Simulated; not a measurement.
Input deck for the program, then the block of the output on the nuclei.

The cell is a COD entry, ions relaxed with PBE at fixed cell.

```yaml
crystal:
  lattice:
    - [6.5165, 3.7623030292, 5.4226666667]
    - [-6.5165, 3.7623030292, 5.4226666667]
    - [0.0, -7.5246060583, 5.4226666667]
  atoms:
    - { symbol: Rb, position: [0.25, 0.25, 0.25] }
    - { symbol: Rb, position: [0.75, 0.75, 0.75] }
    - { symbol: Rb, position: [0.6272810057, 0.8727189943, 0.25] }
    - { symbol: Rb, position: [0.25, 0.6272810057, 0.8727189943] }
    - { symbol: Rb, position: [0.8727189943, 0.25, 0.6272810057] }
    - { symbol: Rb, position: [0.3727189943, 0.1272810057, 0.75] }
    - { symbol: Rb, position: [0.75, 0.3727189943, 0.1272810057] }
    - { symbol: Rb, position: [0.1272810057, 0.75, 0.3727189943] }
    - { symbol: Cd, position: [0.0, 0.0, 0.0] }
    - { symbol: Cd, position: [0.5, 0.5, 0.5] }
    - { symbol: Br, position: [0.2909796373, 0.9404633599, 0.0690788013] }
    - { symbol: Br, position: [0.0690788013, 0.2909796373, 0.9404633599] }
    - { symbol: Br, position: [0.9404633599, 0.0690788013, 0.2909796373] }
    - { symbol: Br, position: [0.4309211987, 0.5595366401, 0.2090203627] }
    - { symbol: Br, position: [0.5595366401, 0.2090203627, 0.4309211987] }
    - { symbol: Br, position: [0.2090203627, 0.4309211987, 0.5595366401] }
    - { symbol: Br, position: [0.7090203627, 0.0595366401, 0.9309211987] }
    - { symbol: Br, position: [0.9309211987, 0.7090203627, 0.0595366401] }
    - { symbol: Br, position: [0.0595366401, 0.9309211987, 0.7090203627] }
    - { symbol: Br, position: [0.5690788013, 0.4404633599, 0.7909796373] }
    - { symbol: Br, position: [0.4404633599, 0.7909796373, 0.5690788013] }
    - { symbol: Br, position: [0.7909796373, 0.5690788013, 0.4404633599] }
kpoints:
  mp_grid: { grid: [3, 3, 3] }
scf:
  occupations: { method: fermi_dirac, width: 0.02 }
hamiltonian:
  xc: r2scan
  pseudopotentials: { kind: paw }
output:
  forces: true
  stress: true
  populations: true
  efg:
    quadrupole_moments_barn: { Rb: 0.1335, Br: 0.2579 }
    contact_densities: true
```

```sh
dft run input.yaml --threads 1 --pin off --max-ram 3072MiB --backend cpu --events-out ev --progress --plain --runs-dir out
```

Of the output, the block on the nuclei alone is shown; the set-up, the SCF iterations, energies, forces and stress are cut. One atom of each set with nearly equal values is shown.

```
--- PAW observables at the nuclei: V_zz in 10²¹ V/m², potentials from the cell's mean, atoms counted from 1 ---
  atom   1  Rb V_zz =    -4.554318   η = 0.0000   by run symmetry: allowed   C_q = -14.7014 MHz
            electrostatic potential = -5303.691265 V   contact ρ = 361687.099854 e/Å³
  atom   3  Rb V_zz =    -2.422044   η = 0.0599   by run symmetry: allowed   C_q = -7.8184 MHz
            electrostatic potential = -5303.600327 V   contact ρ = 361686.074602 e/Å³
  atom   9  Cd V_zz =    -0.052864   η = 0.0000   by run symmetry: allowed
            electrostatic potential = -7700.536426 V   contact ρ = 1035185.096473 e/Å³
  atom  11  Br V_zz =   +14.062788   η = 0.1698   by run symmetry: allowed   C_q = +87.6955 MHz
            electrostatic potential = -4905.897015 V   contact ρ = 292996.415655 e/Å³
```

The run took 2.4 min of wall time (2.4 min of CPU time) and 2.5 GiB at its peak, on 1 thread of Arm Neoverse V1 (aarch64; 8 cores open to the job, memory cap 3.0 GiB, no GPU), a shared host with a load of 1.4 a core.

Without spin–orbit coupling (the program notes it for Cd and Rb) the gradients can shift by some per cent, and by up to a factor of two, as the program warns.
